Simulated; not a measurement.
**Charge transition levels of a Ga vacancy in zincblende GaP**

Supercell of 63 atoms (a = 10.877 Å, b = 10.877 Å, c = 10.877 Å, α = 90.00°, β = 90.00°, γ = 90.00°), the single k point (¼, ¼, ¼) without its symmetry partners, the program with PAW and plane waves, without spin–orbit coupling. Each charge state was relaxed with PBEsol; other functionals are single points on PBEsol atoms; where several starts ran, each row takes the lowest. The valence top and gap of the host come from its small cell on a dense mesh, with the band extrema sought between the mesh points, lined up by the mean potential. Energies hold the monopole and alignment terms (assumed dielectric constant 11.1) and put the Fermi level at the host's valence top.

PBEsol (host gap 1.45 eV):

| charge | energy less that of q = +1 (eV) | moment (μB) | nearest atoms to the placed atom or the middle of the vacant sites (Å) |
| --- | --- | --- | --- |
| +1* | 0.000 | 0 (no spin) | P 1.92, P 2.21, P 2.21, P 2.21 |
| 0* | -0.218 | 1.0 | P 1.96, P 2.20, P 2.20, P 2.23 |
| −1* | -0.183 | 2.0 | P 1.99, P 2.20, P 2.21, P 2.21 |
| −2* | 0.323 | 1.0 | P 2.00, P 2.15, P 2.15, P 2.18 |
| −3 | 1.092 | 0 (no spin) | P 2.00, P 2.12, P 2.12, P 2.12 |

**Question.** Where do the PBEsol transition levels lie? A level (q/q′) is [E(q′) − E(q)]/(q − q′).

**Answer.** Among the charges computed, from the valence top: (+1/0) at -0.22 eV (with a starred state), below the gap; (0/−1) at 0.03 eV (with a starred state); (−1/−2) at 0.51 eV (with a starred state); (−2/−3) at 0.77 eV (with a starred state).

r²SCAN (host gap 1.83 eV):

| charge | energy less that of q = +1 (eV) | moment (μB) | nearest atoms to the placed atom or the middle of the vacant sites (Å) |
| --- | --- | --- | --- |
| +1 | 0.000 | 0.0 | P 1.93, P 2.21, P 2.21, P 2.21 |
| 0* | -0.272 | 1.0 | P 1.96, P 2.20, P 2.20, P 2.23 |
| −1 | -0.281 | 2.0 | P 1.99, P 2.20, P 2.21, P 2.21 |
| −2* | 0.400 | 1.0 | P 2.00, P 2.15, P 2.15, P 2.18 |
| −3 | 1.311 | 0 (no spin) | P 2.00, P 2.12, P 2.12, P 2.12 |

**Question.** Where do the r²SCAN transition levels lie? A level (q/q′) is [E(q′) − E(q)]/(q − q′).

**Answer.** Among the charges computed, from the valence top: (+1/0) at -0.27 eV (with a starred state), below the gap; (0/−1) at -0.01 eV (with a starred state), below the gap; (−1/−2) at 0.68 eV (with a starred state); (−2/−3) at 0.91 eV (with a starred state).

* the charge sits partly or wholly in a band of the host, so this cell can't place a level with this state, and a match or miss with it says little.

A level within a few tenths of an eV of an edge may be shallow, or near the edge only because that functional's gap is too small. A cell of this size at one k point can't place a shallow carrier.

By PBEsol the host's top filled band at this k point lies 0.23 eV below the valence top and its lowest empty band 0.27 eV above the conduction edge. By r²SCAN the host's top filled band at this k point lies 0.24 eV below the valence top and its lowest empty band 0.33 eV above the conduction edge. A charge in those bands shifts the levels by as much, and the point-charge term doesn't apply to it.

A level outside the gap means that one of its two charge states isn't stable for a Fermi level in the gap, in this cell.

Run times: 18 of the runs behind this (inputs of 2 to 64 atoms) took 1 to 25 s of wall time each (median 13 s), on 2 to 8 threads of AMD EPYC 7R13 or Arm Neoverse V2 (where recorded), plus one NVIDIA GB300 or H100 GPU for 14 of the runs. For example: PBEsol single point (4 runs, 2 to 64 atoms), 1 to 8.4 s each on 2 to 8 threads, plus one NVIDIA GB300 GPU for 2 of the runs; r2SCAN single point (9 runs, 2 to 64 atoms), 1.4 to 18 s each on 2 to 8 threads, plus one NVIDIA GB300 or H100 GPU for 7 of the runs; PBEsol relaxation (4 runs, 63 atoms), 5.6 to 24 s each on one NVIDIA H100 GPU, with 4 threads. Launch command of the longest: `dft run in.yaml --threads 4 --pin off --max-ram 61750MiB --runs-dir r --events-out ev --progress --plain --backend cuda --devices 0, --max-vram 37GiB`. Each time covers all that its run computed. Some machines were shared, so the times are rough. The program was a development build.
